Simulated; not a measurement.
CsCl (rocksalt), relaxed with r2SCAN: 7 runs in a plane-wave code, each a construction of maximally localised Wannier functions. Space group Fm-3m (No. 225), cubic; a = 7.005 Å in the conventional setting, 42.96 Å³ an atom. Around Cs lie 6 Cl at 3.50 Å; around Cl lie 6 Cs at 3.50 Å. The structure was generated, not taken from experiment, and needn't be the ground state; spin polarisation is off.

```yaml
crystal:
  lattice:
    - [0.00000, 3.50229, 3.50229]
    - [3.50229, 0.00000, 3.50229]
    - [3.50229, 3.50229, 0.00000]
  atoms:
    - { symbol: Cs, position: [0.00000, 0.00000, 0.00000] }
    - { symbol: Cl, position: [0.50000, 0.50000, 0.50000] }
```

Windows count from the top of the filled bands; a dash means that no such window was set (without an outer window there is no disentanglement).

```csv
functional,SCF mesh,trial orbitals,functions,mesh,window (eV),frozen (eV),Ω total (Å²),Ω invariant (Å²),largest spread (Å²),least projectability,"interpolation miss of the model's filled bands (eV, to the nearest computed level)"
PBE,6×6×6,"Cl s, Cl p",4,4×4×4,–,–,5.39,4.69,1.35,0.96,0.011
PBE,6×6×6,"Cl s, Cl p",4,6×6×6,–,–,5.58,4.88,1.40,0.96,0.001
PBE,6×6×6,Cl p,3,4×4×4,–,–,5.18,5.18,1.73,0.97,0.012
r2SCAN,6×6×6,"Cl s, Cl p",4,4×4×4,–,–,5.29,4.58,1.32,0.96,0.009
r2SCAN,6×6×6,Cl p,3,4×4×4,–,–,5.09,5.08,1.70,0.97,0.010
HSE06,4×4×4,"Cl s, Cl p",4,4×4×4,–,–,5.32,4.61,1.33,0.96,–
HSE06,4×4×4,Cl p,3,4×4×4,–,–,5.12,5.11,1.71,0.97,–
```

A dash in the last column means that the miss wasn't evaluated.

For Cl s, Cl p with PBE the spread goes 5.39 Å² (4×4×4), 5.58 Å² (6×6×6): finite differences on a coarse mesh understate it.

The runs are scalar-relativistic, without spin-orbit coupling.

Run times: 7 timed runs behind this (inputs of 2 atoms) took 0.96 to 28 s of wall time each (median 1.9 s), on 4 threads of Arm Neoverse V2. Launch command: `dft run input.yaml --threads 4 --pin off --max-ram 3686MiB --backend cpu --events-out ev --progress --plain --runs-dir out`. The hosts were shared, so the times are rough. The program was a development build.
